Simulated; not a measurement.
Zincblende LaN was relaxed with 5 functionals, cell and atoms free, the symmetry of the start kept (meshes: PBE 6×6×6, r2SCAN 8×8×8, PBEsol 8×8×8, LDA 8×8×8, HSE06 6×6×6). The structure was generated, not taken from experiment, and needn't be the ground state; spin polarisation is off.

The LDA result:
```
La N
1.0
     0.00000    2.75261    2.75261
     2.75261    0.00000    2.75261
     2.75261    2.75261    0.00000
La N
1 1
Direct
  0.00000 0.00000 0.00000
  0.25000 0.25000 0.25000
```

Space group F-43m (No. 216), cubic; a = 5.505 Å in the conventional setting, 20.86 Å³ an atom. Around La lie 4 N at 2.38 Å; around N lie 4 La at 2.38 Å.

Problem. How does the cell change with r2SCAN?

Solution. a = 5.605 Å; the volume differs by +5.5 % from LDA's. La is surrounded by 4 N at 2.43 Å; N is surrounded by 4 La at 2.43 Å.

Problem. What lattice does PBEsol give?

Solution. a = 5.547 Å; the volume differs by +2.3 % from LDA's. La has 4 N at 2.40 Å; N has 4 La at 2.40 Å.

Problem. Held at the r2SCAN cell, what mean stress do LDA and PBE find, and does its sign point to their own minimum?

Solution. Yes. LDA -4.72 GPa, and its relaxed volume is -5.2 % from r2SCAN's; PBE +0.38 GPa, and its relaxed volume is +0.4 % from r2SCAN's. Compression counts positive, so a positive stress asks for a larger cell.

Wall times with 2 atoms in the input: LDA single point, 1.5 s; PBE band structure, 1.9 s; PBE relaxation, 5.8 s; PBEsol relaxation, 6.7 s; LDA relaxation, 7.1 s; r2SCAN relaxation, 8.4 s; HSE06 relaxation, 1.7 min. They ran on 2 threads of Arm Neoverse V1. The times give a sense of scale, and aren't a controlled comparison. The hosts were shared with other jobs. The program was a development build.
